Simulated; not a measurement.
Molecular dynamics on a 1×1×1 supercell (4 atoms) of Cd2TeS (ordering on zincblende), relaxed with r2SCAN. Forces come from r2SCAN: a Langevin thermostat at fixed volume, 300 K, steps of 2 fs. Classical nuclei, no spin polarisation; a few dozen steps show the first response, not equilibrium. The structure comes from a prototype and may be hypothetical.

```yaml
crystal:
  lattice:
    - [2.1969779872, 1.2684258323, 7.2028192801]
    - [-2.1969779872, 1.2684258323, 7.2028192801]
    - [0.0, -2.5368516646, 7.2028192801]
  atoms:
    - { symbol: S, position: [-0.0013184661, -0.0013184661, -0.0013184661] }
    - { symbol: Te, position: [0.5020229126, 0.5020229126, 0.5020229126] }
    - { symbol: Cd, position: [0.6331659082, 0.6331659082, 0.6331659082] }
    - { symbol: Cd, position: [0.1161296452, 0.1161296452, 0.1161296452] }
kpoints:
  mp_grid: { grid: [4, 4, 4] }
hamiltonian:
  xc: r2scan
scf:
  occupations: { method: fermi_dirac, width: 0.026 }
md:
  ensemble: nvt_langevin
  temperature: 300
  timestep: 2.0
  n_steps: 20
  initial_velocities: maxwell_boltzmann
  seed: 4552
```

Run as `dft run input.yaml --threads 4 --pin off --max-ram 3686MiB --backend cpu --events-out ev --progress --plain --runs-dir out`.

Q: What wall time did it need on 4 threads of Arm Neoverse N1 (shared host), and how much host memory at the peak?

A: About 3.7 min, with a peak of 0.91 GiB.

```
step  t (fs)  T (K)  free energy F from step 0 (meV/atom)  kinetic energy (meV/atom)  largest force (eV/Å)
   0       0    225                                   0.0                       29.1                  0.02
   1       2    244                                   0.1                       31.5                  0.05
   2       4    205                                   0.4                       26.5                  0.10
   3       6    173                                   0.7                       22.4                  0.14
   4       8    163                                   1.2                       21.0                  0.18
   5      10    168                                   1.8                       21.7                  0.22
   6      12    140                                   2.5                       18.1                  0.26
   7      14    116                                   3.2                       14.9                  0.29
   8      16    121                                   3.8                       15.6                  0.31
   9      18    152                                   4.5                       19.6                  0.33
  10      20    141                                   5.4                       18.2                  0.34
  11      22    111                                   6.3                       14.3                  0.36
  12      24    118                                   7.1                       15.2                  0.37
  13      26     97                                   8.0                       12.5                  0.40
  14      28     97                                   8.9                       12.6                  0.42
  15      30     90                                   9.7                       11.7                  0.44
  16      32     81                                  10.4                       10.5                  0.45
  17      34     77                                  11.0                       10.0                  0.46
  18      36     81                                  11.5                       10.5                  0.46
  19      38     67                                  11.8                        8.6                  0.47
  20      40    101                                  12.2                       13.1                  0.48
```

The temperature starts at 225 K, is lowest at step 19 (67 K, 38 fs) and ends at 101 K. The thermostat hasn't had time to restore it. The atoms start on their lattice sites with kinetic energy alone, so much of it first passes into potential energy. The first value is 3/4 of the setting, since velocities are drawn without the motion of the centre of mass and T is counted over all atoms. By the last step the atoms have moved 0.06 Å in the root mean square, the drift of the whole cell taken out, 0.07 Å at most.

Positions (Å) and forces (eV/Å) at step 20:
```
S    0.006   0.053  -0.031     0.109  -0.320  -0.027
Te  -0.017   0.042  10.826     0.020  -0.417   0.247
Cd   0.031  -0.057  13.714    -0.118   0.322  -0.269
Cd  -0.016  -0.057   2.493    -0.011   0.414   0.050
```
